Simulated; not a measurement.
# MoSe3: from a guess to a relaxed structure

These are results of DFT PBE, scalar-relativistic, plane waves, PAW, not measurements. Cutoff 420 eV, Gaussian smearing, Γ-centred meshes. Cell and atoms relax first on a coarse mesh, the cell is then made exact in the group found at 0.06 to 0.08 Å, and last on a converged mesh; the steps can't lower the symmetry of their start. Collinear spin, starting moments Mo 1.0 (×2) μB; the moments died out early, so the last step has no spin.

The cell of MoSe3 is invented: species swapped into a database cell of Ag3O (P-31m, No. 162), with Se on the Ag sites and Mo on the O sites. Its size is a rough estimate.

```
Mo Se
1.0
     6.04634    0.00000    0.00000
    -3.02317    5.23628    0.00000
     0.00000    0.00000    5.64558
Mo Se
2 6
Direct
  0.66667 0.33333 0.50000
  0.33333 0.66667 0.50000
  0.68884 0.68884 0.22050
  0.00000 0.68884 0.77950
  0.68884 0.00000 0.77950
  0.31116 0.31116 0.77950
  0.00000 0.31116 0.22050
  0.31116 0.00000 0.22050
```

Energies over the elements count from the elements' standard structures at the same level, with no fitted energy shifts.

Problem. Describe the relaxed structure.

Solution. The symmetry stays P-31m (No. 162). The volume per atom shrinks by 1.3 %, from 22.3 to 22.1 Å³. The shortest distance goes from 2.62 Å (Mo–Se) to 2.52 Å (Mo–Se). Conventional cell: a = 5.933 Å, c = 5.789 Å. Mo is surrounded by 6 Se at 2.52 Å; around Se lie 2 Mo at 2.52 Å.

```cif
data_structure
_symmetry_space_group_name_H-M 'P-31m'
_symmetry_Int_Tables_number 162
_cell_length_a 5.9334
_cell_length_b 5.9334
_cell_length_c 5.7888
_cell_angle_alpha 90.000
_cell_angle_beta 90.000
_cell_angle_gamma 120.000
_cell_volume 176.49
loop_
_atom_site_label
_atom_site_type_symbol
_atom_site_symmetry_multiplicity
_atom_site_Wyckoff_symbol
_atom_site_fract_x
_atom_site_fract_y
_atom_site_fract_z
_atom_site_occupancy
Mo1 Mo 2 d 0.66667 0.33333 0.50000 1
Se1 Se 6 k 0.67759 0.67759 0.23757 1
```

Problem. How does it come out in energy, and is it a metal?

Solution. The energy over the elements is −0.16 eV/atom and the gap on the 6×6×6 mesh of the 8-atom cell is 0 eV (a metal).

The last run used Gaussian smearing of 0.10 eV. Weakly bound directions are ill-defined at this level, which has no dispersion term. The reference form of Se is held partly by dispersion forces, which this level lacks. Symmetry constrained the relaxation, so the result can be a saddle point. Another cell of the same search, in P-62m, lies 125 meV/atom lower, so this cell isn't the stable form at this level.

Run times: 3 of the runs behind this (PBE cell relaxation; inputs of 4 to 8 atoms) needed 64 s to 4 min of wall time each, on one thread of Arm Neoverse V1. Launch command: `dft run input.yaml --threads 1 --pin off --max-ram 2560MiB --backend cpu --events-out ev --progress --plain --runs-dir out`. The hosts were shared, so the times are rough. The program was a development build.
